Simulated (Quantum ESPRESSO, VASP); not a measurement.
This is a calculation of ZrTi for Quantum ESPRESSO 7.5. The cell comes from a database or a generator and needn't be the stable form of this composition.

Contents of pw.in:

```
&CONTROL
  calculation = 'scf'
  prefix = 'pwscf'
  outdir = './tmp'
  pseudo_dir = './pseudo'
  tprnfor = .true.
  tstress = .true.
  disk_io = 'nowf'
/
&SYSTEM
  ibrav = 0
  nat = 2
  ntyp = 2
  ecutwfc = 55
  ecutrho = 440
  nbnd = 19
  occupations = 'smearing'
  smearing = 'fd'
  degauss = 0.00367493
/
&ELECTRONS
  conv_thr = 4d-10
  electron_maxstep = 120
  mixing_beta = 0.5
/
ATOMIC_SPECIES
Zr    91.2240 Zr_pbe_v1.uspp.F.UPF
Ti    47.8670 ti_pbe_v1.4.uspp.F.UPF
CELL_PARAMETERS angstrom
   1.6540890600   -2.3365284100    0.0000000000
   1.6540890600    2.3365284100    0.0000000000
   0.0000000000    0.0000000000    4.6829906700
ATOMIC_POSITIONS crystal
Zr     0.0000000000    0.0000000000    0.0000000000
Ti     0.5000000000    0.5000000000    0.5000000000
K_POINTS automatic
10 10 6 0 0 0
```

Potentials or basis: SSSP 1.3 efficiency PBE.

Launch:

```sh
$ OMP_NUM_THREADS=1 pw.x -in pw.in > pw.out
```

Task: Translate it to VASP 6.6.1. Potentials or basis there: PBE PAW files Ti_sv, Zr_sv, 520 eV.

Result: As run (cutoffs and basis follow the program's own potentials, and thresholds, step limits or extra output files can differ):

Contents of INCAR:

```
SYSTEM = ZrTi
ALGO = Normal ; EDIFF = 1E-7
ENCUT = 520 ; GGA = PE
ISIF = 2 ; ISMEAR = -1
LASPH = .TRUE. ; LCHARG = .FALSE.
LREAL = .FALSE. ; LWAVE = .FALSE.
NBANDS = 19 ; NELM = 80
PREC = Accurate ; SIGMA = 0.05
```

File KPOINTS:

```
k-points
0
G
  10 10 6
  0 0 0
```

File POSCAR:

```
ZrTi
1.0
    1.6540890600     -2.3365284100      0.0000000000
    1.6540890600      2.3365284100      0.0000000000
    0.0000000000      0.0000000000      4.6829906700
Zr Ti
1 1
Direct
    0.0000000000      0.0000000000      0.0000000000
    0.5000000000      0.5000000000      0.5000000000
```

Potentials or basis: VASP PAW PBE potentials, release 64 (Zr_sv, Ti_sv).

Command:

```sh
$ cat potpaw_PBE.64/Zr_sv/POTCAR potpaw_PBE.64/Ti_sv/POTCAR > POTCAR
$ mpirun -np 1 vasp_std > vasp.out
```

Both were run:

|  | Quantum ESPRESSO | VASP |
| --- | --- | --- |
| Pressure | 11.7 GPa | 11.6 GPa |

The cell lies far from this level's equilibrium.

Pressure is positive in compression.

Wall times: PBE single point in Quantum ESPRESSO, 54 s on one thread. They ran on Intel Xeon Platinum 8488C (Sapphire Rapids). The hosts were shared with other jobs.
